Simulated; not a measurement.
Elements on the sites of an ideal diamond lattice, at a guessed lattice constant:

```
Si Ge Sn
1.0
    -5.92438   -5.92438    0.00000
     0.00000    5.92438    5.92438
    -5.92438    5.92438   -5.92438
Si Ge Sn
8 8 8
Direct
  0.50000 0.00000 0.00000
  0.00000 0.00000 0.00000
  0.83333 0.16667 0.66667
  0.33333 0.16667 0.66667
  0.83333 0.66667 0.66667
  0.33333 0.16667 0.91667
  0.83333 0.16667 0.91667
  0.66667 0.83333 0.58333
  0.00000 0.50000 0.00000
  0.33333 0.66667 0.66667
  0.16667 0.83333 0.33333
  0.16667 0.33333 0.58333
  0.00000 0.50000 0.25000
  0.33333 0.66667 0.91667
  0.16667 0.83333 0.58333
  0.00000 0.00000 0.25000
  0.66667 0.33333 0.33333
  0.16667 0.33333 0.33333
  0.50000 0.50000 0.00000
  0.66667 0.83333 0.33333
  0.66667 0.33333 0.58333
  0.50000 0.50000 0.25000
  0.83333 0.66667 0.91667
  0.50000 0.00000 0.25000
```

Cell and atoms were relaxed without symmetry on coarser meshes and computed once more. These are results of DFT PBE, scalar-relativistic, plane waves, PAW, not measurements.

Plane waves to 420 eV, a k mesh through Γ of 5×5×4 on the computed 24-atom cell and Gaussian smearing (0.10 eV); no spin polarisation.

The relaxation ran on 2×2×2 (shifted) and then 3×3×2 k points with a smearing of 0.1 eV, from sites shaken by 0.02 Å.

What does the relaxation give?

A volume of 26.46 Å³/atom and no gap on the mesh. It lies 0.12 eV/atom above the elements' standard states (static lattices, no corrections for gases). The atoms leave their sites by 0.19 Å (root mean square) and 0.29 Å at most, and the cell stretches by up to 0.7 % at fixed volume.

```yaml
crystal:
  lattice:
    - [-5.98517, -5.92445, 0.03211]
    - [-0.01913, 5.91086, 5.95438]
    - [-5.96786, 5.93913, -5.96346]
  atoms:
    - { symbol: Si, position: [0.49982, 0.00117, 0.97528] }
    - { symbol: Si, position: [0.01013, 0.01497, 0.00046] }
    - { symbol: Si, position: [0.83931, 0.15321, 0.69160] }
    - { symbol: Si, position: [0.31276, 0.14958, 0.67491] }
    - { symbol: Si, position: [0.84246, 0.68458, 0.66010] }
    - { symbol: Si, position: [0.31661, 0.14183, 0.90734] }
    - { symbol: Si, position: [0.83527, 0.15936, 0.92290] }
    - { symbol: Si, position: [0.67509, 0.84149, 0.60546] }
    - { symbol: Ge, position: [0.00661, 0.48972, 0.99580] }
    - { symbol: Ge, position: [0.33291, 0.67010, 0.66085] }
    - { symbol: Ge, position: [0.15460, 0.82892, 0.32992] }
    - { symbol: Ge, position: [0.15788, 0.32202, 0.60958] }
    - { symbol: Ge, position: [0.01310, 0.51128, 0.24048] }
    - { symbol: Ge, position: [0.32563, 0.67787, 0.90283] }
    - { symbol: Ge, position: [0.16073, 0.83566, 0.57681] }
    - { symbol: Ge, position: [0.01016, 0.99981, 0.23767] }
    - { symbol: Sn, position: [0.68353, 0.33297, 0.33675] }
    - { symbol: Sn, position: [0.15411, 0.32342, 0.35112] }
    - { symbol: Sn, position: [0.48369, 0.48764, 0.97753] }
    - { symbol: Sn, position: [0.68771, 0.85451, 0.35018] }
    - { symbol: Sn, position: [0.66524, 0.32693, 0.60951] }
    - { symbol: Sn, position: [0.49982, 0.50566, 0.24873] }
    - { symbol: Sn, position: [0.85267, 0.68113, 0.91134] }
    - { symbol: Sn, position: [0.48259, 0.98937, 0.22668] }
```

The final mesh leaves forces up to 0.13 eV/Å and stresses up to 0.2 GPa: the relaxation ran on a coarser mesh, so the cell's shape, its bonds and its energy belong partly to that mesh.

Cost: 2 runs of about 27 core-minutes in all (earlier runs that led there not counted), on Arm Neoverse V2 (shared hosts).